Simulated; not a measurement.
Computed with DFT PBE, scalar-relativistic, plane waves, PAW. Each cell gets a short relaxation within its symmetry: 420 eV, a coarse mesh through Γ, smearing of 0.2 eV, at most 16 steps to 0.08 eV/Å and 0.8 GPa. No spin polarisation. Energies are free energies per atom, good to about 0.1 eV/atom between metallic cells, end volumes are rough, and groups of ends are read at 0.1 Å.

Two unrelaxed guesses for Sn2Sb3Te2:

A.

```yaml
crystal:
  lattice:
    - [3.95394, 2.28281, 4.82692]
    - [-3.95394, 2.28281, 4.82692]
    - [0.00000, -4.56562, 4.82692]
  atoms:
    - { symbol: Sn, position: [0.19795, 0.19795, 0.19795] }
    - { symbol: Sn, position: [0.80205, 0.80205, 0.80205] }
    - { symbol: Sb, position: [0.50000, 0.50000, 0.00000] }
    - { symbol: Sb, position: [0.00000, 0.50000, 0.50000] }
    - { symbol: Sb, position: [0.50000, 0.00000, 0.50000] }
    - { symbol: Te, position: [0.41232, 0.41232, 0.41232] }
    - { symbol: Te, position: [0.58768, 0.58768, 0.58768] }
```

B.

```yaml
crystal:
  lattice:
    - [-3.11980, 3.11980, 5.84720]
    - [3.11980, -3.11980, 5.84720]
    - [3.11980, 3.11980, -5.84720]
  atoms:
    - { symbol: Sn, position: [0.50000, 0.00000, 0.50000] }
    - { symbol: Sn, position: [0.00000, 0.50000, 0.50000] }
    - { symbol: Sb, position: [0.75000, 0.25000, 0.50000] }
    - { symbol: Sb, position: [0.25000, 0.75000, 0.50000] }
    - { symbol: Sb, position: [0.50000, 0.50000, 0.00000] }
    - { symbol: Te, position: [0.31537, 0.31537, 0.00000] }
    - { symbol: Te, position: [0.68463, 0.68463, 0.00000] }
```

Problem. Compare their energies before and after the relaxation.

Solution. As given, A is lower by 0.23 eV/atom. Relaxed, B is lower by 0.26 eV/atom, so the order turns round. A goes from R-3m at 37.3 Å³/atom to R-3m at 65.7 Å³/atom and gains 0.81 eV/atom. B goes from I4/mmm at 32.5 Å³/atom to I4/mmm at 33.9 Å³/atom and gains 1.30 eV/atom. The closest pair in A goes from Te–Te at 2.54 Å to Sn–Sb at 2.95 Å. The closest pair in B goes from Sb–Te at 2.16 Å to Sn–Sb at 3.03 Å. At the end: counting Sb or Te atoms around Sn (for each partner element, those within 1.25 times its shortest distance or 1.15 times the sum of covalent radii, where it is the nearest in units of that sum or under 1.3), A and B both have Sn 4. The lowest end among all the guesses of this search lies 0.20 eV/atom under the better of the two.

These runs have no spin–orbit coupling, which can matter for Sb and Te.

Timing: of two of the runs behind this (PBE cell relaxation; inputs of 7 atoms), the shorter took 41 s of wall time and the longer 47 s, on one thread of AMD EPYC 9R45 (Zen 5). Launch command: `dft run input.yaml --threads 1 --pin off --max-ram 2560MiB --backend cpu --events-out ev --progress --plain --runs-dir out`. The hosts were shared, and the program was a development build.
